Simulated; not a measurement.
Calculated 139La NMR of the central transition for La2CN3Cl

Cell: a computed structure from the Materials Project (it need not be an observed phase) whose atoms were relaxed with PBE, the cell held.

Space group Cmmm (No. 65); a = 9.6661, b = 13.4743, c = 3.9593 Å.

| site | Wyckoff | site symmetry | x | y | z |
| --- | --- | --- | --- | --- | --- |
| La1 | 4h | 2mm | 0.7873 | 0.0000 | 0.5000 |
| La2 | 4i | m2m | 0.5000 | 0.8621 | 0.0000 |
| C | 4f | ..2/m | 0.2500 | 0.2500 | 0.5000 |
| N7 | 4g | 2mm | 0.3446 | 0.0000 | 0.0000 |
| N9 | 8q | ..m | 0.3275 | 0.1772 | 0.5000 |
| Cl | 4i | m2m | 0.5000 | 0.3782 | 0.0000 |

One atom of each set is listed; the run and its k-mesh use a cell of 14 atoms with edges of 8.29, 8.29, 3.96 Å.

Level of theory: DFT, r2SCAN, plane waves and PAW, scalar-relativistic, 500 eV cutoff, Γ-centred 4×4×7 k-points, Fermi–Dirac smearing 0.02 eV.

139La has I = 7/2 and Q = 206.0 mb (Pyykkö 2018); at 18.8 T its Larmor frequency is ν₀ = 113.9 MHz (from the bare nuclear moment; shielding lowers the observed one by a per cent or two). Only the quadrupole interaction is simulated: positions count from each site's isotropic chemical shift, and shift anisotropy, dipolar and J coupling are left out.

Question: Give C_Q, η, the quadrupolar product P_Q = |C_Q|(1 + η²/3)^½, the second-order isotropic shift and the breadth of the pattern (static powder) for each La site.

Answer: 

```csv
site,first shell,C_Q (MHz),η,P_Q (MHz),δ_QIS (ppm),breadth (kHz)
La1,"4 N at 2.35–2.63 Å, 4 Cl at 3.29 Å",-77.0,0.36,78.7,-1217,917
La2,"6 N at 2.39–2.64 Å, 1 Cl at 3.24 Å",-46.4,0.53,48.5,-463,371
```

δ_QIS = −(ν_Q²/30ν₀²)[I(I+1) − 3/4](1 + η²/3) × 10⁶ ppm with ν_Q = 3|C_Q|/[2I(2I−1)]; it falls as 1/B₀² in ppm, and the breadth as 1/B₀ in kHz.

The largest force is 0.7 eV/Å, so the atoms aren't at the calculated equilibrium and relaxing them would move these values. Without spin–orbit coupling (the program notes it for La) the gradients can shift by some per cent, and by up to a factor of two, as the program warns.

Timing: the run behind this (14 atoms in its input) took 2 min (wall time) on one thread of Arm Neoverse V1. Command: `dft run input.yaml --threads 1 --pin off --max-ram 2560MiB --backend cpu --events-out ev --progress --plain --runs-dir out`. The host was shared, so the time is rough. The program was a development build.
